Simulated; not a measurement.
**ThAs2 (fluorite): a single-point run**

Aim: a sound single-point run of ThAs2 (fluorite). The structure is shown as the input types it.

Program: an electronic-structure code. Level of theory: DFT LDA, scalar-relativistic, plane waves, PAW. These are calculated values, not measurements.

1 further run of the same task is left out (set aside as unsound or not needed).

## (1) The system as given

Symmetry: Fm-3m, No. 225, cubic system. Conventional cell: a = 6.800 Å, b = 6.800 Å, c = 6.800 Å, α = 90.00°, β = 90.00°, γ = 90.00°. Around Th (site symmetry m-3m) lie 8 As at 2.94 Å. As (site symmetry -43m) has 4 Th at 2.94 Å as nearest neighbours.

As a file:

```
Th As
1.0
     0.00000    3.40001    3.40001
     3.40001    0.00000    3.40001
     3.40001    3.40001    0.00000
Th As
1 2
Direct
  0.00000 0.00000 0.00000
  0.25000 0.25000 0.25000
  0.75000 0.75000 0.75000
```

## (2) The run

Input file input.yaml:

```yaml
crystal:
  lattice:
    - [0.0, 3.4000098074, 3.4000098074]
    - [3.4000098074, 0.0, 3.4000098074]
    - [3.4000098074, 3.4000098074, 0.0]
  atoms:
    - { symbol: Th, position: [0.0, 0.0, 0.0] }
    - { symbol: As, position: [0.25, 0.25, 0.25] }
    - { symbol: As, position: [0.75, 0.75, 0.75] }
basis:
  ecutwfc: 420
  ecutrho_ratio: 4
kpoints:
  mp_grid: { grid: [8, 8, 8] }
hamiltonian:
  xc: lda
scf:
  occupations: { method: fixed }
  max_iter: 75
output:
  forces: true
  stress: true
```

Launch:

```console
$ dft run input.yaml --threads 4 --pin off --max-ram 4096MiB --backend cpu --events-out ev --progress --plain --runs-dir out
```

**Question.** How will this run end, and is anything wrong with its input?

The run converged and reported no error, with warnings (band overlap at count, metallic iterate, unresolved pair at count). Its log warns: «a fill by count may have filled part of one level: at k-index 2 the highest filled band, 10.517029 eV, and the lowest empty band, 10.517029 eV, stand 3.553e-15 eV apart ...»

The suspect setting: scf.occupations.method is fixed; scf.occupations.width is missing. The risk: fixed occupations where they can't hold. The run converged, but that does not make its result sound.

The test: set scf.occupations.method to gaussian and scf.occupations.width to 0.05.

Of two timed runs behind this (inputs of 3 atoms), the shorter took 2.5 s of wall time and the longer 2.6 s, on 4 threads of Arm Neoverse N1. Of these: LDA single point, 2.5 s. The hosts were shared, so the times are rough. The program was a development build.
